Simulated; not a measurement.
Computed with an electronic-structure code, DFT PBE, scalar-relativistic, plane waves, PAW. Cutoff 420 eV, Γ-centred meshes of about 0.25 Å⁻¹ or finer for metals and 0.3 Å⁻¹ for insulators (2π included), Gaussian smearing. Collinear spin where magnetic atoms keep a moment.

Structures of ScW, relaxed with PBE:

A. (no moments)

```
Sc W
1.0
     3.23949    0.00000    0.00000
     0.00000    3.23949    0.00000
     0.00000    0.00000    7.58079
Sc W
2 2
Direct
  0.00000 0.50000 0.32722
  0.50000 0.00000 0.67278
  0.00000 0.50000 0.90737
  0.50000 0.00000 0.09263
```

B. (ferromagnetic moments up to 0.2 μB)

```
Sc W
1.0
     3.20828    0.00000    0.00000
     0.00000    3.20828    0.00000
     0.00000    0.00000   15.54962
Sc W
4 4
Direct
  0.00000 0.50000 0.73608
  0.50000 0.00000 0.26392
  0.50000 0.00000 0.57178
  0.00000 0.50000 0.42822
  0.00000 0.50000 0.94679
  0.50000 0.00000 0.85099
  0.50000 0.00000 0.05321
  0.00000 0.50000 0.14901
```

C. (no moments)

```
Sc W
1.0
     1.64604   -2.35150    0.00000
     1.64604    2.35150    0.00000
     0.00000    0.00000   19.73879
Sc W
4 4
Direct
  0.25000 0.75000 0.28375
  0.75000 0.25000 0.43080
  0.75000 0.25000 0.71625
  0.25000 0.75000 0.56920
  0.75000 0.25000 0.94505
  0.25000 0.75000 0.83590
  0.25000 0.75000 0.05495
  0.75000 0.25000 0.16411
```

With PBE the energies per atom relative to A are: B −16 meV, C +86 meV.

Question: What do the differences become with r2SCAN (500 eV) at these PBE geometries?

Answer: The order stays B < A < C.

```tsv
cell	group	coarse PBE screen (meV/atom, to 10)	PBE, fine mesh (meV/atom)	r2SCAN at the PBE cell (meV/atom)	r2SCAN pressure (GPa)	gap PBE (eV)	gap r2SCAN (eV)
A	P4/nmm	0	0	0	-1.4	0.00	0.00
B	P4/nmm	-10	-16	-23	-1.1	0.00	0.00
C	Cmme	70	86	86	-1.5	0.00	0.00
```

Energies count from A, gaps are read on the mesh, and pressure is positive in compression.

Even the lowest cell shown lies +0.09 eV/atom against the elements' standard structures at this level. For metals, differences of a few meV/atom aren't resolved. These runs have no spin–orbit coupling, which can matter for W. Trial moments fell under 0.15 μB along the way in P4/nmm and Cmme; another start might hold them. With atoms moved at random, A came back. B and C had no clear such test and can be saddle points.

Wall-clock times, where recorded: PBE single point (2 runs, 4 to 8 atoms), 14 to 31 s each on one thread; r2SCAN single point (3 runs, 4 to 8 atoms), 34 s to 3.5 min each on one thread; PBE cell relaxation (3 runs, 4 to 8 atoms), 63 s to 11 min each on one thread; PBE phonon run, 10 min on 3 threads. They ran on Intel Xeon at 2.7 GHz. Launch command of the longest: `dft run input.yaml --threads 1 --pin off --max-ram 2560MiB --backend cpu --events-out ev --progress --plain --runs-dir out`. This isn't a like-for-like benchmark. The hosts were shared with other jobs. The program was a development build.
